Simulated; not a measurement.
**Sn7RuO16: input and output of an SCF run**

System: Sn7RuO16, a cell of a measured crystal with one cation replaced (not relaxed); the cell holds 24 atoms. One Sn of COD entry 1000062 is replaced by Ru, with no charge compensation. Forces or pressure are large, so the cell is far from its computed equilibrium.

The calculation used an electronic-structure code, DFT, PBE+U, PAW, plane waves, scalar-relativistic.

The input:

```yaml
crystal:
  lattice:
    - [4.738, 0.0, 0.0]
    - [0.0, 9.476, 0.0]
    - [0.0, 0.0, 6.373]
  atoms:
    - { symbol: Sn, position: [0.0, 0.0, 0.0] }
    - { symbol: Sn, position: [0.0, 0.0, 0.5] }
    - { symbol: Sn, position: [0.0, 0.5, 0.0] }
    - { symbol: Sn, position: [0.0, 0.5, 0.5] }
    - { symbol: Sn, position: [0.5, 0.25, 0.25] }
    - { symbol: Ru, position: [0.5, 0.25, 0.75], spin: 1.0 }
    - { symbol: Sn, position: [0.5, 0.75, 0.25] }
    - { symbol: Sn, position: [0.5, 0.75, 0.75] }
    - { symbol: O, position: [0.3071, 0.15355, 0.0] }
    - { symbol: O, position: [0.3071, 0.15355, 0.5] }
    - { symbol: O, position: [0.3071, 0.65355, 0.0] }
    - { symbol: O, position: [0.3071, 0.65355, 0.5] }
    - { symbol: O, position: [0.1929, 0.40355, 0.25] }
    - { symbol: O, position: [0.1929, 0.40355, 0.75] }
    - { symbol: O, position: [0.1929, 0.90355, 0.25] }
    - { symbol: O, position: [0.1929, 0.90355, 0.75] }
    - { symbol: O, position: [0.6929, 0.34645, 0.0] }
    - { symbol: O, position: [0.6929, 0.34645, 0.5] }
    - { symbol: O, position: [0.6929, 0.84645, 0.0] }
    - { symbol: O, position: [0.6929, 0.84645, 0.5] }
    - { symbol: O, position: [0.8071, 0.09645, 0.25] }
    - { symbol: O, position: [0.8071, 0.09645, 0.75] }
    - { symbol: O, position: [0.8071, 0.59645, 0.25] }
    - { symbol: O, position: [0.8071, 0.59645, 0.75] }
magnetization:
  spin_polarized: true
hamiltonian:
  xc: pbe
  pseudopotentials: { kind: paw }
  hubbard: { sites: [{ species: Ru, l: d, u_eff: 1.4 }] }
basis:
  ecutwfc: 420
kpoints:
  mp_grid: { grid: [2, 1, 2] }
scf:
  occupations: { method: gaussian, width: 0.02 }
  lower_state_search: "off"
output:
  forces: true
  stress: true
  write_density: true
  write_potential: true
  elf: true
  volumetric_format: npy
```

Launched as:
```sh
dft run input.yaml --threads 4 --pin off --max-ram 9216MiB --backend cpu --events-out ev --progress --plain --runs-dir out
```

What the program printed (shortened):

```
Sn: projections on atomic orbitals take those of the free atom [Kr] 4d10 5s2 5p2, of charge +0.00 (hamiltonian.pseudopotentials.projection_atoms); the dataset's partial waves leave at most 5.0e-6 of an orbital's norm unspanned inside its sphere
Ru: projections on atomic orbitals take those of the free atom [Ar 3d10] 4s2 4p6 4d7 5s1, of charge +0.00 (hamiltonian.pseudopotentials.projection_atoms); the dataset's partial waves leave at most 8.1e-6 of an orbital's norm unspanned inside its sphere
O: projections on atomic orbitals take those of the free atom [He] 2s2 2p4, of charge +0.00 (hamiltonian.pseudopotentials.projection_atoms); the dataset's partial waves leave at most 1.9e-8 of an orbital's norm unspanned inside its sphere
Pseudopotentials: kind: paw
Pseudopotential: Sn, paw, valence charge 14, recommended cutoff 420 eV (normal), Sn.paw
Pseudopotential: Ru, paw, valence charge 16, recommended cutoff 420 eV (normal), Ru.paw
Pseudopotential: O, paw, valence charge 6, recommended cutoff 420 eV (normal), O.paw
Functional definition: PBE
Crystal: 24 atoms, lattice volume = 286.130 Å³
Basis set: ecut = 420 eV, 5573 PW (Γ), exchange–correlation on 64×128×90 points (8 copies of the dense FFT grid, shifted against one another)
Bands: 130, of which v1, the nominal top of the filled ones, is band 105 counted from 1 (104 counted from 0)
Symmetry: 4 space group operations
Space group: P2/m (ITA 10), of the structure as read, at distance tolerance 6.6e-5 Å
Magnetic group: BNS 10.42 (UNI 49), of the structure as read, at distance tolerance 6.6e-5 Å
k-points: 4
Non-local potential: Sn, projectors of the file, l = 0: 2, l = 1: 2, l = 2: 2, l = 3: 2
Non-local potential: Ru, projectors of the file, l = 0: 3, l = 1: 2, l = 2: 2, l = 3: 1
Non-local potential: O, projectors of the file, l = 0: 2, l = 1: 2, l = 2: 1
Initial density: superposition of atomic densities (chi_scale 0.1, normalization cell, long waves kept (reshape's long-wave potential 0.18 eV rms))
Starting moments: Σ|m| = 1 μB on 1 of 24 sites
Initial wavefunctions: pseudopotential atomic-orbital guess
Functional: x = pbe(κ = 0.804, μ = 0.2195149727645171), c = pbe(β = 0.06672455060314922)
SCF iter   1: F=—  HF=-57126.772509 eV  |F-HF|=—  |Δ(HF+E_count)|=         —  Δρ=5.48e-2 (↑4.96e-2 ↓5.48e-2)  dr2=2.81e1  dr2_m=8.55e-1  M=2.500 μB ∫|m|=2.544 μB  β_m=1.00  ethr=3.10e-3  ⟨swp⟩=5.0  Hψ=3758  notcnv=0  defer=49
preconditioner: auto → Resta (q_TF=auto, 2.591 Å⁻¹)  ε∞=3.7  [insulator: Δε(μ)=0.186 eV  Ē_g=19.159 eV  σ=0.020 eV  W_gap=1.00  n_scr=84 (ndim 8)  ℏωp=31.2 eV  f_vac=0.000  D(μ)=0.00/eV (n_scr^D=0)  ε∞_Penn≈3.7]
spin=Collinear: Resta preconditioning applied to the charge; magnetization (m = ρ↑ − ρ↓) channel mixes plain (no charge-response kernel on spin).
SCF iter   2: F=—  HF=-57122.980274 eV  |F-HF|=—  |Δ(HF+E_count)|=    3.79e0  Δρ=3.24e-2 (↑2.86e-2 ↓3.24e-2)  dr2=5.44e0  dr2_m=1.83e-1  M=2.000 μB ∫|m|=2.146 μB  β_m=0.30  ethr=3.10e-3  ⟨swp⟩=2.8  Hψ=2104  notcnv=0  defer=146
SCF iter   3: F=—  HF=-57122.395552 eV  |F-HF|=—  |Δ(HF+E_count)|=   5.85e-1  Δρ=2.09e-2 (↑1.84e-2 ↓2.09e-2)  dr2=2.02e0  dr2_m=9.58e-2  M=2.000 μB ∫|m|=2.138 μB  β_m=0.30  ethr=2.59e-3  ⟨swp⟩=2.0  Hψ=1172  notcnv=0  defer=146
SCF iter   4: F=—  HF=-57122.168140 eV  |F-HF|=—  |Δ(HF+E_count)|=   2.27e-1  Δρ=7.79e-3 (↑7.31e-3 ↓7.79e-3)  dr2=1.95e-1  dr2_m=5.29e-2  M=2.000 μB ∫|m|=2.132 μB  β_m=0.30  ethr=9.61e-4  ⟨swp⟩=3.0  Hψ=2012  notcnv=0  defer=146
SCF iter   5: F=—  HF=-57122.232740 eV  |F-HF|=—  |Δ(HF+E_count)|=   6.46e-2  Δρ=4.03e-3 (↑4.03e-3 ↓3.28e-3)  dr2=2.10e-2  dr2_m=2.73e-2  M=2.000 μB ∫|m|=2.128 μB  β_m=0.30  ethr=9.30e-5  ⟨swp⟩=2.0  Hψ=1341  notcnv=0  defer=146
SCF iter   6: F=—  HF=-57122.274683 eV  |F-HF|=—  |Δ(HF+E_count)|=   4.19e-2  Δρ=2.76e-3 (↑2.76e-3 ↓2.38e-3)  dr2=7.16e-3  dr2_m=1.45e-2  M=2.000 μB ∫|m|=2.126 μB  β_m=0.30  ethr=1.00e-5  ⟨swp⟩=2.0  Hψ=1812  notcnv=0  defer=146
SCF iter   7: F=—  HF=-57122.298333 eV  |F-HF|=—  |Δ(HF+E_count)|=   2.37e-2  Δρ=1.78e-3 (↑1.69e-3 ↓1.78e-3)  dr2=1.13e-3  dr2_m=7.59e-3  M=2.000 μB ∫|m|=2.125 μB  β_m=0.30  ethr=3.41e-6  ⟨swp⟩=2.0  Hψ=1909  notcnv=0  defer=146
Mixer restart at iter 7: flushing history
spin-set hold released at iteration 7 (site moments contracting): the magnetisation degrees of freedom join the quasi-Newton model from the next iteration; the mixer history was flushed
SCF iter   8: F=—  HF=-57122.306370 eV  |F-HF|=—  |Δ(HF+E_count)|=   8.04e-3  Δρ=1.27e-3 (↑1.27e-3 ↓1.22e-3)  dr2=4.43e-4  dr2_m=3.92e-3  M=2.000 μB ∫|m|=2.124 μB  β_m=0.65  ethr=5.36e-7  ⟨swp⟩=2.0  Hψ=1743  notcnv=0  defer=146
SCF iter   9: F=—  HF=-57122.315365 eV  |F-HF|=—  |Δ(HF+E_count)|=   9.00e-3  Δρ=5.45e-4 (↑2.38e-4 ↓5.45e-4)  dr2=2.19e-3  dr2_m=1.10e-4  M=2.000 μB ∫|m|=2.121 μB  β_m=0.53  ethr=2.11e-7  ⟨swp⟩=3.0  Hψ=2291  notcnv=0  defer=146
SCF iter  10: F=—  HF=-57122.315095 eV  |F-HF|=—  |Δ(HF+E_count)|=   2.70e-4  Δρ=1.05e-4 (↑1.05e-4 ↓7.87e-5)  dr2=2.00e-5  dr2_m=1.71e-5  M=2.000 μB ∫|m|=2.121 μB  β_m=0.65  ethr=2.11e-7  ⟨swp⟩=2.0  Hψ=1991  notcnv=0  defer=146
SCF iter  11: F=—  HF=-57122.315338 eV  |F-HF|=—  |Δ(HF+E_count)|=   2.43e-4  Δρ=6.49e-5 (↑3.04e-5 ↓6.49e-5)  dr2=1.06e-5  dr2_m=4.09e-6  M=2.000 μB ∫|m|=2.120 μB  β_m=0.76  ethr=9.51e-9  ⟨swp⟩=2.0  Hψ=1744  notcnv=0  defer=146
SCF iter  12: F=—  HF=-57122.315345 eV  |F-HF|=—  |Δ(HF+E_count)|=   7.30e-6  Δρ=2.18e-5 (↑1.84e-5 ↓2.18e-5)  dr2=2.64e-6  dr2_m=3.03e-7  M=2.000 μB ∫|m|=2.120 μB  β_m=0.73  ethr=5.05e-9  ⟨swp⟩=2.0  Hψ=1730  notcnv=0  defer=146
SCF iter  13: F=—  HF=-57122.315345 eV  |F-HF|=—  |Δ(HF+E_count)|=   1.18e-7  Δρ=9.77e-6 (↑6.28e-6 ↓9.77e-6)  dr2=3.36e-7  dr2_m=6.46e-8  M=2.000 μB ∫|m|=2.120 μB  β_m=0.75  ethr=1.26e-9  ⟨swp⟩=2.0  Hψ=1559  notcnv=0  defer=146
iter 14 did not close the SCF: its close was put off for a magnetic moment that had not settled (scf_convergence_deferred on its scf_iter line)
SCF iter  14: F=-57122.315345 eV  HF=-57122.315345 eV  |F-HF|=1.44e-8  |Δ(HF+E_count)|=   6.71e-8  Δρ=5.75e-6 (↑2.67e-6 ↓5.75e-6)  dr2=7.30e-8  dr2_m=2.26e-8  M=2.000 μB ∫|m|=2.120 μB  β_m=0.86  ethr=4.76e-11  ⟨swp⟩=18.5  Hψ=8445  notcnv=0
iter 15 did not close the SCF: its close was put off for a magnetic moment that had not settled (scf_convergence_deferred on its scf_iter line)
SCF iter  15: F=-57122.315345 eV  HF=-57122.315345 eV  |F-HF|=1.78e-8  |Δ(HF+E_count)|=   4.89e-8  Δρ=3.38e-6 (↑1.82e-6 ↓3.38e-6)  dr2=3.40e-8  dr2_m=6.75e-9  M=2.000 μB ∫|m|=2.120 μB  β_m=0.90  ethr=3.48e-11  ⟨swp⟩=6.8  Hψ=6187  notcnv=0
SCF iter  16: F=-57122.315345 eV  HF=-57122.315345 eV  |F-HF|=8.71e-9  |Δ(HF+E_count)|=   1.19e-8  Δρ=1.93e-6 (↑1.08e-6 ↓1.93e-6)  dr2=1.35e-8  dr2_m=1.81e-9  M=2.000 μB ∫|m|=2.120 μB  ethr=1.62e-11  ⟨swp⟩=6.6  Hψ=6063  notcnv=0
SCF 1 converged in 16 iterations: F = -57122.315345 eV  dr2 = 1.35e-8
  greatest PAW one-centre occupation: 0.999 electrons in one spin orbital (limit 2), on the Ru atom at site 5 (counted from 0), in its partial waves of l = 0
SCF converged after 16 iterations
Magnetization: 2.0000 μB (106.0000 up, 104.0000 down)
Absolute magnetization: 2.1267 μB (∫|ρ↑−ρ↓|, with the PAW one-centre terms)
Spin contamination: 0.0075 ħ² per cell (⟨S²⟩ above its minimum at these occupations)
Per-site moments (μB) at R_I (Å): [(0.0007, 0.8462), (0.0007, 0.8462), (0.0007, 0.8462), (0.0007, 0.8462), (-0.0011, 0.8462), (1.1806, 0.8462), (0.0001, 0.8462), (-0.0002, 0.8462), (0.0613, 0.8462), (0.0613, 0.8462), (0.0030, 0.8462), (0.0030, 0.8462), (0.0061, 0.8462), (0.0572, 0.8462), (0.0014, 0.8462), (-0.0002, 0.8462), (0.0613, 0.8462), (0.0613, 0.8462), (0.0030, 0.8462), (0.0030, 0.8462), (0.0061, 0.8462), (0.0572, 0.8462), (0.0014, 0.8462), (-0.0002, 0.8462)]
Free energy (F): -57122.315345 eV
Harris-Foulkes:  -57122.315345 eV  (|F-HF|=8.71e-9)
Internal energy: -57122.315345 eV  (E = F + TS)
E sigma→0 (E₀):  -57122.315345 eV
Fermi energy:    10.478266 eV
--- Per-component energies (eV) ---
  E_band       = -646.828073
  E_kinetic    = 4649.465105
  E_local      = -12588.044170  (includes V_loc(G=0)·N_el)
  E_nonlocal   = 911.867942
  E_hartree    = 6094.467901
  E_xc         = -4025.226471
  E_vxc        = -2394.622913  (∫ρ·V_xc dr)
  E_hubbard    = 1.012464  (on-site DFT+U / exact-exchange correction)
  E_vhub       = -2.324504  (the Hubbard potential's part of the band-sum identity)
  E_paw        = -35031.758570  (= ΣΔE_a)
  E_vpaw       = -3412.143545  (= ΣTr[D̂ρ^β])
  E_aug_tail   = 0.039884  (compensation charges beyond the density's cutoff)
  E_ewald      = -17134.139431
  E_smearing   = -0.000000  (= −TS)
  E_closure    = 0.000000  (closes the sum)
  Σ components = -57122.315345   (vs F -57122.315345, Δ=0.00e0)
--- Forces (eV/Å), atoms counted from 1 ---
  atom   1  Sn     0.05583753     0.07671486    -0.02054231
  atom   2  Sn     0.05583753     0.07671486     0.02054231
  atom   3  Sn    -0.05583753    -0.07671486    -0.02054231
  atom   4  Sn    -0.05583753    -0.07671486     0.02054231
  atom   5  Sn    -0.00000000     0.00000000     0.00000000
  atom   6  Ru     0.00000000     0.00000000     0.00000000
  atom   7  Sn     0.00000000     0.00000000     0.00000000
  atom   8  Sn    -0.00000000     0.00000000     0.00000000
  atom   9  O      0.38974381     0.38957122    -0.81112763
  atom  10  O      0.38974381     0.38957122     0.81112763
  atom  11  O     -0.17420080    -0.17314304    -0.03268523
  atom  12  O     -0.17420080    -0.17314304     0.03268523
  atom  13  O      0.04381342    -0.08603331     0.00000000
  atom  14  O      1.27804923    -1.18647134     0.00000000
  atom  15  O      0.23000323    -0.18857213     0.00000000
  atom  16  O      0.06768960    -0.16562184     0.00000000
  atom  17  O     -0.38974381    -0.38957122    -0.81112763
  atom  18  O     -0.38974381    -0.38957122     0.81112763
  atom  19  O      0.17420080     0.17314304    -0.03268523
  atom  20  O      0.17420080     0.17314304     0.03268523
  atom  21  O     -0.04381342     0.08603331     0.00000000
  atom  22  O     -1.27804923     1.18647134     0.00000000
  atom  23  O     -0.23000323     0.18857213     0.00000000
  atom  24  O     -0.06768960     0.16562184     0.00000000
  max |Σ_I F_I| component: 4.16e-16 eV/Å
--- Stress (GPa, compression-positive) ---
        6.767873       0.424296      -0.000000
        0.424309       6.757394       0.000000
       -0.000000       0.000000       9.750005
  P = ⅓ Tr σ = 7.7584 GPa (77.584 kbar)
--- Band table (eV; the first three rows and the last of 8) ---
k-point 0 ↑: bands = ["-63.6633", "-34.1727", "-33.4921", "-33.1991", "-11.5724", "-11.5090", "-11.5084", "-11.3632", "-11.2616", "-11.0747", "-10.9842", "-10.8404", "-10.7905", "-10.6470", "-10.5853", "-10.5734", "-10.5533", "-10.5393", "-10.5332", "-10.5096", "-10.4588", "-10.4343", "-10.4218", "-10.4101", "-10.3988", "-10.3785", "-10.3605", "-10.3490", "-10.3441", "-10.3398", "-10.3308", "-10.3261", "-10.2996", "-10.2943", "-10.2933", "-10.2842", "-10.2636", "-10.1849", "-10.1680", "-9.3628", "-8.6480", "-8.5636", "-8.0011", "-7.9545", "-7.8990", "-7.5616", "-7.5078", [...]
k-point 1 ↑: bands = ["-63.6633", "-34.1727", "-33.4923", "-33.1991", "-11.3373", "-11.3298", "-11.2619", "-11.2306", "-11.2286", "-11.0399", "-11.0116", "-11.0099", "-10.9443", "-10.8296", "-10.7006", "-10.6742", "-10.6693", "-10.5326", "-10.4904", "-10.4826", "-10.4581", "-10.4580", "-10.4532", "-10.4388", "-10.4072", "-10.4020", "-10.3888", "-10.3777", "-10.3506", "-10.3506", "-10.3501", "-10.3489", "-10.3459", "-10.3448", "-10.3439", "-10.3391", "-10.2491", "-10.1845", "-10.1700", "-9.0268", "-8.9857", "-8.3942", "-8.2273", "-8.1688", "-8.0959", "-7.2660", "-6.9680", [...]
k-point 2 ↑: bands = ["-63.6633", "-34.1728", "-33.4921", "-33.1993", "-11.5188", "-11.5128", "-11.3766", "-11.3500", "-11.3441", "-11.2617", "-10.9921", "-10.9142", "-10.8564", "-10.6815", "-10.5809", "-10.5746", "-10.5533", "-10.5415", "-10.5332", "-10.5247", "-10.5101", "-10.4354", "-10.4106", "-10.4014", "-10.3999", "-10.3755", "-10.3606", "-10.3560", "-10.3399", "-10.3377", "-10.3300", "-10.3228", "-10.2967", "-10.2932", "-10.2906", "-10.2840", "-10.2557", "-10.1840", "-10.1686", "-8.6490", "-8.5919", "-8.0679", "-8.0019", "-7.9283", "-7.6786", "-7.6271", "-7.5801", [...]
k-point 3 ↓: bands = ["-62.5100", "-32.5637", "-32.4790", "-32.1783", "-11.2706", "-11.2567", "-11.2451", "-11.2291", "-11.0855", "-11.0735", "-11.0297", "-11.0204", "-11.0118", "-10.9458", "-10.8556", "-10.8300", "-10.6702", "-10.6606", "-10.4854", "-10.4728", "-10.4524", "-10.4456", "-10.4384", "-10.4357", "-10.3952", "-10.3895", "-10.3875", "-10.3782", "-10.3509", "-10.3495", "-10.3475", "-10.3467", "-10.3458", "-10.3452", "-10.3436", "-10.3422", "-10.2454", "-10.1842", "-10.1714", "-8.3727", "-8.2074", "-8.1917", "-8.1783", "-7.9731", "-7.5721", "-7.3764", "-7.2829", [...]
```

Among 12 converged runs of this cell from various starts and settings, this end is the lowest found.

A static U favours moments and orbital order; the result depends on U and need not be the measured state. With one magnetic atom in the cell its copies can only be parallel; orders in a larger cell may lie lower. The mesh is coarse, so energy differences (and at times their sign) aren't converged.

The run took 12 s on 4 threads of Arm Neoverse V2, on a shared host, peak memory 1.1 GiB.
